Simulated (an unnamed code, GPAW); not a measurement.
# Geometry or basis: what sets the conductance of furan-2,5-dithiol between two Pd chains, part 3 of 4

Wanted: T(E) of furan-2,5-dithiol between two Pd chains at a relaxed geometry in two programs, beside the unrelaxed structure.

GPAW 26.7.0 and the unnamed code; unnamed-code plane waves; relaxation of the junction with the lead ends held; PAW set soft_1 (the session's first sound run).

So far, transmission at the Fermi level (one spin): step 3 (plane-wave reference (PBE)) 0.0647. Also open channels of the lead at the Fermi level (one spin): step 3 4.

## (4) Double-zeta polarised basis

The script solves lead and junction separately, takes H and S in the orbital basis, and joins semi-infinite leads through their self-energies; the dzp basis is the working standard.

This step: GPAW LCAO, PAW setups; Landauer transmission from Green's functions with principal layers (ASE), zero bias (GPAW 26.7.0).

run.py

```python
import json
import numpy as np
from ase import Atoms
from ase.transport.calculators import TransportCalculator
from gpaw import GPAW, FermiDirac
from gpaw.lcao.tools import get_lcao_hamiltonian
from scipy.linalg import eigh

# The junction with lead layers at both ends, along the third cell vector
device = Atoms(
    ['Pd', 'Pd', 'Pd', 'Pd', 'Pd', 'Pd', 'Pd', 'Pd', 'S', 'C', 'O', 'H', 'C', 'C', 'C', 'S', 'H', 'Pd', 'Pd', 'Pd', 'Pd', 'Pd', 'Pd', 'Pd', 'Pd'],
    positions=[
        [7.05357, 4.50000, 1.25000],
        [7.05357, 4.50000, 3.75000],
        [7.05357, 4.50000, 6.25000],
        [7.05357, 4.50000, 8.75000],
        [7.05357, 4.50000, 11.25000],
        [7.05357, 4.50000, 13.75000],
        [6.43424, 4.42932, 16.19069],
        [7.28289, 4.41520, 18.68697],
        [5.58289, 4.40277, 20.07953],
        [5.71568, 4.43103, 21.76314],
        [6.86275, 4.42273, 22.52543],
        [3.55922, 4.47365, 22.29226],
        [4.58906, 4.46577, 22.63355],
        [6.47438, 4.46040, 23.87194],
        [5.05926, 4.48376, 23.92661],
        [7.66526, 4.46822, 25.06441],
        [4.49191, 4.50648, 24.85123],
        [6.98861, 4.83407, 27.15381],
        [7.27058, 3.73347, 29.47551],
        [7.05357, 4.50000, 31.86419],
        [7.05357, 4.50000, 34.36419],
        [7.05357, 4.50000, 36.86419],
        [7.05357, 4.50000, 39.36419],
        [7.05357, 4.50000, 41.86419],
        [7.05357, 4.50000, 44.36419]],
    cell=[[14.10715, 0.0, 0.0], [0.0, 9.0, 0.0], [0.0, 0.0, 45.61419]],
    pbc=True)

# One principal layer of the lead: the first 5 atoms of the device
lead = Atoms(
    ['Pd', 'Pd', 'Pd', 'Pd', 'Pd'],
    positions=[
        [7.05357, 4.50000, 1.25000],
        [7.05357, 4.50000, 3.75000],
        [7.05357, 4.50000, 6.25000],
        [7.05357, 4.50000, 8.75000],
        [7.05357, 4.50000, 11.25000]],
    cell=[[14.10715, 0.0, 0.0], [0.0, 9.0, 0.0], [0.0, 0.0, 12.5]],
    pbc=True)

settings = dict(mode='lcao', basis='dzp', xc='PBE', h=0.18,
                occupations=FermiDirac(0.1), maxiter=250,
                mixer=dict(beta=0.1, nmaxold=8, weight=100.0),
                convergence=dict(density=0.0001))
energies = np.arange(-2, 2 + 1e-9, 0.025)
eta = 0.0001
n1, n2 = 1, 1
# k and -k transmit alike, so half of the mesh across the current serves
mesh = [(i, j) for i in range(n1) for j in range(n2) if (i, j) <= (-i % n1, -j % n2)]
weights = np.array([1 if (i, j) == (-i % n1, -j % n2) else 2 for i, j in mesh]) / (n1 * n2)


def ground_state(atoms, size, txt):
    atoms.calc = GPAW(kpts={'size': size, 'gamma': True}, symmetry={'tolerance': 1e-3}, txt=txt, **settings)
    atoms.get_potential_energy()
    return atoms.calc.get_fermi_level()


def blocks(atoms, fermi, points, nz, cells):
    """H - E_F S and S between cell 0 and the cells above it, at each point across the current."""
    kz = np.arange(nz) / nz
    calc = atoms.calc.fixed_density(kpts=[(*k, z) for k in points for z in kz], symmetry='off', txt=None)
    H, S = get_lcao_hamiltonian(calc)
    H = (H - fermi * S).reshape(len(H), len(points), nz, *S.shape[1:])
    S = S.reshape(H.shape[1:])
    phases = [np.exp(-2j * np.pi * kz * R) / nz for R in cells]
    return [(np.einsum('skzij,z->ksij', H, p), np.einsum('kzij,z->kij', S, p)) for p in phases]


def pair(a, b):
    return np.block([[a, b], [b.T.conj(), a]])


def count_channels(h, s, cells, nk=240):
    """Half the number of times that the lead's bands cross each energy, unfolded to its shortest repeat."""
    b = len(h) // cells
    bands = []
    for k in (np.arange(nk + 1) + 0.5) / nk:
        hk, sk = h[:b, :b].copy(), s[:b, :b].copy()
        for R in range(1, cells):
            phase, block = np.exp(2j * np.pi * k * R), slice(R * b, (R + 1) * b)
            hk += h[:b, block] * phase + (h[:b, block] * phase).T.conj()
            sk += s[:b, block] * phase + (s[:b, block] * phase).T.conj()
        w, u = eigh(sk)
        x = u[:, w > 1e-5] / w[w > 1e-5]**0.5  # drop near-dependent combinations
        bands.append(np.r_[eigh(x.T.conj() @ hk @ x, eigvals_only=True), [1e9] * (w <= 1e-5).sum()])
    below = np.array(bands)[:, :, None] < energies
    return (below[1:] != below[:-1]).sum((0, 1)) / 2


fermi_lead = ground_state(lead, (1, 1, 9), 'lead.txt')
fermi_device = ground_state(device, (1, 1, 2), 'device.txt')
T, channels, eigen, tail, misfit, shifts = [], [], [], 0.0, 0.0, []
for first in range(0, len(mesh), 177):
    points = [(i / n1, j / n2) for i, j in mesh[first:first + 177]]
    (H0k, S0k), (H1k, S1k), (H2k, _) = blocks(lead, fermi_lead, points, 5, range(3))
    [(Hk, Sk)] = blocks(device, fermi_device, points, 2, [0])
    tail = max(tail, abs(H2k).max())
    for H0, S0, H1, S1, H, S in zip(H0k, S0k, H1k, S1k, Hk, Sk):
        n = len(S0)
        # Shift the lead onto the potential of the device's first layer
        shift = ((H[:, 0, 0] - H0[:, 0, 0]) / S0[0, 0]).real.mean()
        shifts.append(shift)
        misfit = max(misfit, abs(H[:, :n, :n] - H0 - shift * S0).max())
        Tk, Ck, Ek = [], [], []
        for s in range(len(H)):
            t = s % len(H0)  # a lead without moments serves both spins
            h1, s1 = pair(H0[t] + shift * S0, H1[t] + shift * S1), pair(S0, S1)
            leads = dict(h1=h1, s1=s1, energies=energies, eta=eta, eta1=eta, eta2=eta)
            calc = TransportCalculator(h=H[s], s=S, eigenchannels=3, **leads)
            Tk.append(calc.get_transmission())
            Ek.append(np.sort(calc.eigenchannels_ne, axis=0)[::-1])
            Ck.append(count_channels(h1, s1, 10))
        T.append(Tk)
        channels.append(Ck)
        eigen.append(Ek)
T, channels = np.array(T), np.array(channels)
mean, open_channels = np.einsum('kse,k->se', T, weights), np.einsum('kse,k->se', channels, weights)

print(f'basis functions: device {len(S)}, principal layer {n}')
print(f'Fermi level: lead {fermi_lead:.4f} eV, device {fermi_device:.4f} eV; lead shifted by {np.mean(shifts):.4f} eV')
print(f'largest coupling past the next layer {tail:.2e} eV, largest misfit of the first layer {misfit:.3f} eV')
print('  E-E_F (eV)   ' + 'T (one spin)  channels')
for e, t, c in zip(energies, mean.T, open_channels.T):
    print(f'{e:10.3f}  ', *[f'{x:11.4e}' for x in t], *[f'{x:9.4f}' for x in c])

kT = 8.617333e-5 * 300
fine = np.linspace(energies[0], energies[-1], 4001)
both = np.exp(np.interp(fine, energies, np.log(np.maximum(mean.sum(0) * 2 / len(mean), 1e-30))))
fermi = lambda mu: 1 / (1 + np.exp(np.clip((fine - mu) / kT, -200, 200)))
slope = fermi(0) * (1 - fermi(0)) / kT
G = np.trapezoid(both * slope, fine) / 2
seebeck = -np.trapezoid(both * slope * fine, fine) / (2 * G * 300) * 1e6
print(f'conductance at 300 K: {G:.5g} G0 a cell; thermopower {seebeck:.4g} uV/K')
bias = [0.1, 0.2, 0.5, 1.0, 1.5, 2.0]
current = [38.74 * np.trapezoid(both * (fermi(V / 2) - fermi(-V / 2)), fine) for V in bias]
for V, I in zip(bias, current):
    print(f'current from the zero-bias T(E) at {V} V: {I:.5g} uA')
zero = abs(energies).argmin()
json.dump(dict(energies=energies.tolist(), T=mean.tolist(), channels=open_channels.tolist(), G=G, seebeck=seebeck,
               bias=bias, current=current, tail=tail, misfit=misfit, shift=np.mean(shifts), n_device=len(S), n_lead=n,
               fermi=[fermi_lead, fermi_device], energy=device.get_potential_energy(),
               moments=device.get_magnetic_moments().tolist(), mesh=mesh, weights=weights.tolist(),
               T_k=T[:, :, zero].tolist(), eigen=np.array(eigen[0]).tolist()), open('result.json', 'w'))
```

Started as:

```console
OMP_NUM_THREADS=1 OPENBLAS_NUM_THREADS=1 python run.py
```

Output:

```text
basis functions: device 533, principal layer 135
Fermi level: lead -4.4007 eV, device -4.2093 eV; lead shifted by -0.0025 eV
largest coupling past the next layer 1.07e-04 eV, largest misfit of the first layer 0.029 eV
  E-E_F (eV)   T (one spin)  channels
    -2.000    3.5928e-02    3.0000
    -1.975    4.3615e-02    3.0000
    -1.950    5.3376e-02    3.0000
    -1.925    6.5944e-02    3.0000
    -1.900    8.1910e-02    3.0000
    -1.875    1.0281e-01    3.0000
    -1.850    1.2894e-01    3.0000
    -1.825    1.6028e-01    3.0000
    -1.800    1.9522e-01    3.0000
    -1.775    2.3035e-01    3.0000
    -1.750    2.6156e-01    3.0000
    -1.725    2.8611e-01    3.0000
    -1.700    3.0382e-01    3.0000
    -1.675    3.1660e-01    3.0000
    -1.650    3.2693e-01    3.0000
    -1.625    3.3677e-01    3.0000
[...]
1.825    2.3975e-04    1.0000
     1.850    2.4725e-04    1.0000
     1.875    2.5561e-04    1.0000
     1.900    2.6494e-04    1.0000
     1.925    2.7532e-04    1.0000
     1.950    2.8685e-04    1.0000
     1.975    2.9966e-04    1.0000
     2.000    3.1389e-04    1.0000
conductance at 300 K: 0.056928 G0 a cell; thermopower 26.01 uV/K
current from the zero-bias T(E) at 0.1 V: 0.43496 uA
current from the zero-bias T(E) at 0.2 V: 0.83144 uA
current from the zero-bias T(E) at 0.5 V: 1.9974 uA
current from the zero-bias T(E) at 1.0 V: 8.9393 uA
current from the zero-bias T(E) at 1.5 V: 12.832 uA
current from the zero-bias T(E) at 2.0 V: 16.137 uA
```

Numbers from this step:

| Quantity | Value |
| --- | --- |
| conductance | 0.05693 G₀ |
| largest coupling past the next principal layer | 1.07e-4 eV |
| largest misfit of the first principal layer | 0.02941 eV |
| shift that aligns the lead | -0.002467 eV |
| basis functions of the junction | 533 |
| basis functions of a principal layer | 135 |
| transmission at the Fermi level (one spin) | 0.05876 |

One spin. The transmission, zone mean by energy, zero at the Fermi level:

energy (eV), transmission, zone mean and a bar:
```
   -2.000      0.036 #
   -1.900      0.082 ###
   -1.800      0.195 ######
   -1.700      0.304 #########
   -1.600      0.347 ###########
   -1.500      0.402 ############
   -1.400      0.446 ##############
   -1.375      0.447 ##############
   -1.300      0.402 ############
   -1.200      0.237 #######
   -1.100      0.087 ###
   -1.000      0.038 #
   -0.900      0.095 ###
   -0.825      0.438 ##############
   -0.800      0.311 ##########
   -0.700      0.161 #####
   -0.600      0.188 ######
   -0.500      0.218 #######
   -0.450      0.967 ##############################
   -0.400      0.417 #############
   -0.300      0.213 #######
   -0.200      0.083 ###
   -0.100      0.071 ##
    0.000      0.059 ##
    0.100      0.029 #
    0.200      0.000 
    0.275      0.105 ###
    0.300      0.048 #
    0.400      0.003 
    0.500      0.001 
    0.600      0.001 
    0.700      0.001 
    0.800      0.000 
    0.900      0.000 
    1.000      0.000 
    1.100      0.000 
    1.200      0.000 
    1.300      0.000 
    1.400      0.000 
    1.500      0.000 
    1.600      0.000 
    1.700      0.000 
    1.800      0.000 
    1.900      0.000 
    2.000      0.000
```

Crossings of the lead's bands, unfolded to its shortest repeat. The open channels, zone mean by energy, zero at the Fermi level:

energy (eV), open channels, zone mean and a bar from the least value:
```
   -2.000       3.00 ###############
   -1.900       3.00 ###############
   -1.800       3.00 ###############
   -1.700       3.00 ###############
   -1.600       3.00 ###############
   -1.500       3.00 ###############
   -1.400       3.00 ###############
   -1.300       3.00 ###############
   -1.200       3.00 ###############
   -1.100       3.00 ###############
   -1.000       5.00 ##############################
   -0.900       5.00 ##############################
   -0.800       5.00 ##############################
   -0.700       5.00 ##############################
   -0.600       5.00 ##############################
   -0.500       5.00 ##############################
   -0.400       4.00 ######################
   -0.300       4.00 ######################
   -0.200       4.00 ######################
   -0.100       4.00 ######################
    0.000       4.00 ######################
    0.100       4.00 ######################
    0.200       1.00 
    0.300       1.00 
    0.400       1.00 
    0.500       1.00 
    0.600       1.00 
    0.700       1.00 
    0.800       1.00 
    0.900       1.00 
    1.000       1.00 
    1.100       1.00 
    1.200       1.00 
    1.300       1.00 
    1.400       1.00 
    1.500       1.00 
    1.600       1.00 
    1.700       1.00 
    1.800       1.00 
    1.900       1.00 
    2.000       1.00
```

Not self-consistent under bias; the bias window is split evenly. Table of current through one cell, from the zero-bias transmission by bias:

```
bias (V)  current through one cell, from the zero-bias transmission (μA)
   0.100                                                           0.435
   0.200                                                           0.831
   0.500                                                            2.00
   1.000                                                            8.94
   1.500                                                            12.8
   2.000                                                            16.1
```

Table of transmission of the three most open eigenchannels by energy, zero at the Fermi level:

```
energy (eV)  channel 1  channel 2  channel 3
     -2.000     0.0330    0.00287     7.7e-6
     -1.900     0.0766    0.00534     1.5e-5
     -1.800      0.186    0.00918     2.7e-5
     -1.700      0.289     0.0144     4.4e-5
     -1.600      0.326     0.0210     6.6e-5
     -1.500      0.373     0.0292     9.1e-5
     -1.400      0.410     0.0361     1.2e-4
     -1.300      0.367     0.0358     1.5e-4
     -1.200      0.208     0.0283     1.8e-4
     -1.100     0.0689     0.0174     2.2e-4
     -1.000     0.0332    0.00437     3.1e-4
     -0.900     0.0729     0.0215     1.7e-4
     -0.800      0.290     0.0207     2.4e-4
     -0.700      0.147     0.0132     2.5e-4
     -0.600      0.172     0.0166     1.4e-4
     -0.500      0.200     0.0177     5.2e-5
     -0.400      0.391     0.0258     8.4e-5
     -0.300      0.193     0.0199     2.6e-4
     -0.200     0.0752    0.00755     3.8e-4
     -0.100     0.0659    0.00452     3.7e-4
      0.000     0.0557    0.00285     2.6e-4
      0.100     0.0273    0.00132     8.4e-5
      0.200     3.0e-4    3.8e-10    4.7e-11
      0.300     0.0479    5.8e-10          0
      0.400    0.00262    6.2e-10          0
      0.500    0.00116    6.5e-10          0
      0.600     7.3e-4    6.8e-10          0
      0.700     5.2e-4    7.1e-10          0
      0.800     4.0e-4    7.3e-10          0
      0.900     3.3e-4    7.6e-10          0
      1.000     2.8e-4    7.9e-10          0
      1.100     2.5e-4    8.2e-10          0
      1.200     2.2e-4    8.5e-10          0
      1.300     2.1e-4    8.8e-10          0
      1.400     2.0e-4    9.1e-10          0
      1.500     2.0e-4    9.4e-10          0
      1.600     2.0e-4    9.6e-10          0
      1.700     2.1e-4    9.8e-10          0
      1.800     2.3e-4    9.9e-10          0
      1.900     2.6e-4     1.0e-9          0
      2.000     3.1e-4    9.9e-10          0
```

At the Fermi level T is 0.0588 against 0.0647 in plane waves. Couplings past the next layer reach 1.1e-4 eV, small enough to drop; the matrix elements of the cell's first layer differ from the bulk lead's by up to 0.029 eV. That layer keeps its own values in the calculation, and only beyond it is the lead taken as perfect. The Fermi levels of lead and junction count from different zeros of potential, one for each periodic cell; with both set to zero, the small remaining shift is what aligns them. By hand: G = 0.05693 × 77.48 μS = 4.41 μS, a resistance of 227 kΩ; at 0.1 V a linear junction would pass 0.441 μA, and the integral over the bias window gives 0.435 μA.

## (5) Single-zeta polarised basis

The second zeta is dropped, the polarisation orbitals stay.

run.py, as its differences from that of step 4:

```diff
@@ -52,3 +52,3 @@
 
-settings = dict(mode='lcao', basis='dzp', xc='PBE', h=0.18,
+settings = dict(mode='lcao', basis='szp(dzp)', xc='PBE', h=0.18,
                 occupations=FermiDirac(0.1), maxiter=250,
```

Output:

```text
basis functions: device 311, principal layer 75
Fermi level: lead -4.5611 eV, device -4.5079 eV; lead shifted by -0.0004 eV
largest coupling past the next layer 1.09e-04 eV, largest misfit of the first layer 0.039 eV
  E-E_F (eV)   T (one spin)  [channel counts left out]
    -2.000    6.2832e-02
    -1.975    7.6290e-02
    -1.950    9.2834e-02
[...]
1.975    6.8676e-04
     2.000    7.0715e-04
conductance at 300 K: 0.034988 G0 a cell; thermopower 81.27 uV/K
current from the zero-bias T(E) at 0.1 V: 0.26546 uA
current from the zero-bias T(E) at 0.2 V: 0.52041 uA
current from the zero-bias T(E) at 0.5 V: 1.6497 uA
current from the zero-bias T(E) at 1.0 V: 6.451 uA
current from the zero-bias T(E) at 1.5 V: 12.166 uA
current from the zero-bias T(E) at 2.0 V: 16.181 uA
```

This step gave:

```yaml
conductance: 0.03499 G₀
largest_coupling_past_the_next_principal_layer: 1.09e-4 eV
largest_misfit_of_the_first_principal_layer: 0.03912 eV
shift_that_aligns_the_lead: -4.26e-4 eV
basis_functions_of_the_junction: 311
basis_functions_of_a_principal_layer: 75
transmission_at_the_fermi_level_one_spin: 0.04065
```

The conductance, 0.0350 G₀, lies 39 % below that of the dzp run. At 0.125 eV T drops to or jumps from 4.3e-6 where the lead's channel count changes: a band edge of the lead lies in the thermal window, and enters the average.

## (6) GPAW, sz: basis = "sz(dzp)"

The minimal basis is the cheapest rung: no second zeta and no polarisation.

run.py, as its differences from that of step 5:

```diff
@@ -52,3 +52,3 @@
 
-settings = dict(mode='lcao', basis='szp(dzp)', xc='PBE', h=0.18,
+settings = dict(mode='lcao', basis='sz(dzp)', xc='PBE', h=0.18,
                 occupations=FermiDirac(0.1), maxiter=250,
```

Output:

```text
basis functions: device 222, principal layer 60
Fermi level: lead -4.5836 eV, device -4.5808 eV; lead shifted by -0.0010 eV
largest coupling past the next layer 1.08e-04 eV, largest misfit of the first layer 0.023 eV
  E-E_F (eV)   T (one spin)  [channel counts left out]
    -2.000    7.0870e-02
    -1.975    8.3082e-02
    -1.950    9.7218e-02
[...]
1.975    6.4891e-04
     2.000    6.6871e-04
conductance at 300 K: 0.055096 G0 a cell; thermopower 66.98 uV/K
current from the zero-bias T(E) at 0.1 V: 0.41421 uA
current from the zero-bias T(E) at 0.2 V: 0.79419 uA
current from the zero-bias T(E) at 0.5 V: 2.41 uA
current from the zero-bias T(E) at 1.0 V: 8.4306 uA
current from the zero-bias T(E) at 1.5 V: 15.191 uA
current from the zero-bias T(E) at 2.0 V: 19.868 uA
```

This step gave:

| Property | Result |
| --- | --- |
| conductance | 0.05510 G₀ |
| largest coupling past the next principal layer | 1.08e-4 eV |
| largest misfit of the first principal layer | 0.02299 eV |
| shift that aligns the lead | -9.50e-4 eV |
| basis functions of the junction | 222 |
| basis functions of a principal layer | 60 |
| transmission at the Fermi level (one spin) | 0.06397 |

The conductance, 0.0551 G₀, lies 3.2 % below that of the dzp run. At 0.1 eV T drops to or jumps from 1.4e-5 where the lead's channel count changes: a band edge of the lead lies in the thermal window, and enters the average.

## (7) RPBE in the dzp basis: xc = "RPBE"

Back in the dzp basis, the functional changes from PBE to RPBE, to set the spread between functionals beside that between bases.

run.py, as its differences from that of step 6:

```diff
@@ -52,3 +52,3 @@
 
-settings = dict(mode='lcao', basis='sz(dzp)', xc='PBE', h=0.18,
+settings = dict(mode='lcao', basis='dzp', xc='RPBE', h=0.18,
                 occupations=FermiDirac(0.1), maxiter=250,
```

Output:

```text
basis functions: device 533, principal layer 135
Fermi level: lead -4.2467 eV, device -4.0661 eV; lead shifted by -0.0029 eV
largest coupling past the next layer 1.02e-04 eV, largest misfit of the first layer 0.028 eV
  E-E_F (eV)   T (one spin)  [channel counts left out]
    -2.000    3.4560e-02
    -1.975    4.1966e-02
    -1.950    5.1371e-02
[...]
1.975    2.6205e-04
     2.000    2.7419e-04
conductance at 300 K: 0.055951 G0 a cell; thermopower 29.4 uV/K
current from the zero-bias T(E) at 0.1 V: 0.42653 uA
current from the zero-bias T(E) at 0.2 V: 0.81226 uA
current from the zero-bias T(E) at 0.5 V: 1.9854 uA
current from the zero-bias T(E) at 1.0 V: 8.4427 uA
current from the zero-bias T(E) at 1.5 V: 12.298 uA
current from the zero-bias T(E) at 2.0 V: 15.667 uA
```

Numbers from this step:

```
conductance                                    : 0.05595 G₀
largest coupling past the next principal layer : 1.02e-4 eV
largest misfit of the first principal layer    : 0.02845 eV
shift that aligns the lead                     : -0.002894 eV
basis functions of the junction                : 533
basis functions of a principal layer           : 135
transmission at the Fermi level (one spin)     : 0.05816
```

The conductance, 0.0560 G₀, lies 1.7 % below that of the dzp run.

(Part 3 of 4 ends here.)

[Logs are printed without paths, hosts, clocks, repeated set-up lines and the standing remarks that a program may print on its own settings, such as how far it seeks lower states.]

[Hosts, paths, dates, database ids (printed as entryN), source tags and the programs' standing remarks are cut or masked in the printed files.]
